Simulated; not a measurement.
Sr2ZrGeO6 on the sites of the cubic perovskite structure, 10 atoms and 82 valence electrons in a cell of about 127 Å³, was run 10 times in a PAW code, each time on 4 threads of Intel(R) Xeon(R) Platinum 8488C (Sapphire Rapids), with other jobs on the host.

```csv
run,k mesh,irreducible k,cutoff (eV),plane waves,bands,SCF iterations,wall time,peak host memory (GiB)
"relaxation, PBE",6×6×4,30,420,2539,51,74,29 s,0.67
"relaxation, r2SCAN",6×6×4,30,500,3261,51,34,29 s,0.89
"bands, PBE",6×6×4,30,420,2491,47,7,5.4 s,0.68
"single point, r2SCAN",6×6×4,30,500,3261,47,8,5.7 s,0.86
"single point, HSE06",4×4×2,12,420,2491,47,17,49 s,2.2
"single point, PBE+SOC",6×6×4,30,420,2491,94,11,25 s,1.4
"field response, r2SCAN",6×6×4,56,500,3261,51,16,96 s,2.7
"relaxation, PBEsol",6×6×4,30,420,2475,51,53,21 s,0.67
"Γ phonons, PBEsol",6×6×4,76,420,2475,51,16,3.3 min,2.3
"single point, PBE0",4×4×2,12,420,2491,47,16,51 s,2.2
```

The slowest run (Γ phonons, PBEsol) took about 40 times as long as the quickest (bands, PBE).

Only the levels marked +SOC include spin-orbit coupling.
